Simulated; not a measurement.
Theory: DFT PBE, scalar-relativistic, plane waves, PAW. Settings: cutoff 420 eV, Γ-centred meshes spaced at most about 0.3 Å⁻¹ (2π included), Gaussian smearing. No spin polarisation in the final relaxations.

These are static total energies at zero pressure.

Compare these two cells of HfTi2O6, each relaxed at this level.

A.

```xyz
9
Lattice="-1.7421 1.7421 7.3931 1.7421 -1.7421 7.3931 1.7421 1.7421 -7.3931" Properties=species:S:1:pos:R:3 pbc="T T T"
Hf    0.0000    0.0000    0.0000
Ti    0.0000    0.0000    9.8893
Ti    0.0000    0.0000    4.8969
O     0.0000    1.7421    3.6966
O     1.7421    0.0000    6.1030
O     1.7421    0.0000    1.2901
O     0.0000    1.7421    6.1030
O     0.0000    1.7421    1.2901
O     1.7421    0.0000    3.6966
```

B.

```xyz
9
Lattice="3.5128 0.0000 0.0000 -1.7564 3.0422 0.0000 0.0000 0.0000 8.3961" Properties=species:S:1:pos:R:3 pbc="T T T"
Hf    0.0000    0.0000    4.1980
Ti    0.0000    2.0281    1.3121
Ti    1.7564    1.0141    7.0840
O     0.0000    0.0000    1.9639
O     1.7564    1.0141    4.9711
O     0.0000    2.0281    7.7271
O     0.0000    2.0281    3.4250
O     0.0000    0.0000    6.4322
O     1.7564    1.0141    0.6690
```

Task: Which arrangement of the elements on these sites is preferred, and by what margin?

Result: B is lower, by 16 meV/atom. The two share one framework of sites and differ in which element sits where. A has Hf and Ti ordered on fluorite sites, space group I4/mmm (No. 139), 10.0 Å³/atom and a gap of 1.25 eV on its mesh; B has Hf and Ti ordered on fluorite sites, space group P-3m1 (No. 164), 10.0 Å³/atom and a gap of 1.53 eV. Counting O atoms around Hf and Ti (those within 1.25 times the shortest such distance or 1.15 times the sum of covalent radii), A and B both have Hf 8, Ti 8. In A, Hf is surrounded by 8 O at 2.17 Å, 4 Hf at 3.48 Å and 8 Ti at 3.51 Å; Ti has 8 O at 2.12 Å, 8 Ti at 3.44–3.48 Å and 4 Hf at 3.51 Å; O on a site of symmetry -4m2 is surrounded by 4 Ti at 2.12 Å and 6 O at 2.41–2.46 Å; 1 more site not described. In B, Hf has 8 O at 2.17–2.23 Å, 6 Hf at 3.51 Å and 6 Ti at 3.53 Å; Ti has 1 O at 1.98 Å, 7 O at 2.11–2.13 Å, 9 Ti at 3.32–3.51 Å and 3 Hf at 3.53 Å; O on its first site has 3 Ti at 2.13 Å, 1 Hf at 2.23 Å and 6 O at 2.41–2.50 Å; 2 more sites not described. Both come from invented guesses.

These runs have no spin–orbit coupling, which can matter for Hf. Kohn–Sham gaps at this level usually fall short of measured ones. Cells relaxed within their symmetry can be saddle points.

Of two of the runs behind this (PBE cell relaxation; inputs of 9 atoms), the shorter needed 43 s of wall time and the longer 2.7 min, on one thread of Intel Xeon Platinum 8259CL (Skylake/Cascade Lake). Launch command: `dft run input.yaml --threads 1 --pin off --max-ram 2560MiB --backend cpu --events-out ev --progress --plain --runs-dir out`. The hosts were shared, and the program was a development build.
